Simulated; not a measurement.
InP in the wurtzite structure, relaxed with r2SCAN: 3 runs in a PAW code, each a calculation of independent-particle optics. Space group P6_3mc (No. 186), hexagonal; conventional cell a = 4.170 Å, c = 6.845 Å, 25.77 Å³ an atom. Around In lie 4 P at 2.56 Å; around P lie 4 In at 2.56 Å. Simulation only: spin-unpolarised, and no claim that this is the phase found in nature.

```
In P
1.0
     4.17026    0.00000    0.00000
    -2.08513    3.61155    0.00000
     0.00000    0.00000    6.84488
In P
2 2
Direct
  0.33333 0.66667 0.00025
  0.66667 0.33333 0.50025
  0.33333 0.66667 0.37475
  0.66667 0.33333 0.87475
```

On meshes this coarse, single peaks can be features of the mesh. No local fields, no excitons; the zone sum runs over the cells of the mesh, and ε∞ includes the bands left out of the spectrum. Up to four peaks are listed, those above 15 % of the tallest and inside the complete range; the four can differ from row to row.

```json
{"functional": "PBE", "k mesh": "6×6×4", "broadening (eV)": "0.1", "scissors (eV)": "0.00", "range (eV)": "0–12", "direct gap on the mesh before scissors (eV)": "0.64", "ε∞ xx": "11.17", "ε∞ yy": "11.17", "ε∞ zz": "11.36", "complete up to (eV)": "12.0", "tallest peaks of mean ε₂ (eV)": "3.60 4.95"}
{"functional": "r2SCAN", "k mesh": "6×6×4", "broadening (eV)": "0.1", "scissors (eV)": "0.00", "range (eV)": "0–12", "direct gap on the mesh before scissors (eV)": "1.09", "ε∞ xx": "9.45", "ε∞ yy": "9.45", "ε∞ zz": "9.66", "complete up to (eV)": "12.0", "tallest peaks of mean ε₂ (eV)": "3.95 5.30 6.60"}
{"functional": "PBE", "k mesh": "6×6×4", "broadening (eV)": "0.1", "scissors (eV)": "0.77 (to HSE06)", "range (eV)": "0–12", "direct gap on the mesh before scissors (eV)": "0.64", "ε∞ xx": "9.30", "ε∞ yy": "9.30", "ε∞ zz": "9.47", "complete up to (eV)": "12.0", "tallest peaks of mean ε₂ (eV)": "4.40 5.70"}
```

Spin-orbit coupling is left out, which matters wherever the heavy atoms make up the band edges.

Time and hardware: 3 timed runs behind this (inputs of 4 atoms) needed 55 to 82 s of wall time each, on 4 threads of Arm Neoverse N1. Launch command: `dft run input.yaml --threads 4 --pin off --max-ram 3686MiB --backend cpu --events-out ev --progress --plain --runs-dir out`. The hosts were shared, and the program was a development build.
